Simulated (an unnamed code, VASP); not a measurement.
## One calculation of SiS2, two programs

```xyz
3
Lattice="1.6411 0.9475 5.9859 -1.6411 0.9475 5.9859 0.0000 -1.8949 5.9859" Properties=species:S:1:pos:R:3 pbc="T T T"
Si    0.0000    0.0000    0.0000
S     0.0000    0.0000    4.6733
S     0.0000    0.0000   13.2843
```

Change from the starting cell: uniaxial_z strain +0.9%.

Alike in both runs: task single point; functional PBE; k mesh 10 × 10 × 10; occupations fermi-dirac, width 0.02 eV; no spin polarisation.

```csv
,VASP,unnamed code
version,VASP 6.6.1,unnamed code
potentials or method,"VASP PAW PBE potentials, release 64 (Si, S)","plane waves, PAW"
plane-wave cutoff (eV),520,420
valence electrons in the cell,16,16
```

The unnamed code gave:

```
gap on the k mesh at the Fermi level (eV)       : 1.25
pressure (GPa)                                  : 2.4
largest component of the traceless stress (GPa) : 0.54
rms of the force components (eV/Å)              : 0.070
```

Question: What did VASP give for the same quantities?

Answer: gap on the k mesh at the Fermi level (eV): 1.24; pressure (GPa): 2.1; largest component of the traceless stress (GPa): 0.57; rms of the force components (eV/Å): 0.059.

Atom by atom the forces differ by 0.010 eV/Å (rms over components). The functional is the same, so the differences come from potentials, cutoffs and numerics.

A k mesh can miss the band edges.

Time and hardware:

|  | VASP | unnamed code |
| --- | --- | --- |
| wall time | not given | 3.9 s |
| run on | 1 core | 4 threads |
| processor | Intel Xeon 6975P-C (Granite Rapids) | not recorded |
| launch command | `mpirun -np 1 vasp_std > vasp.out` | `dft run input.yaml --threads 4 --pin off --max-ram 3686MiB --backend cpu --events-out ev --progress --plain --runs-dir out` |

Each time is that of a single run on a shared host, so it is rough. A time includes anything else that the run computed. The unnamed code was a development build.
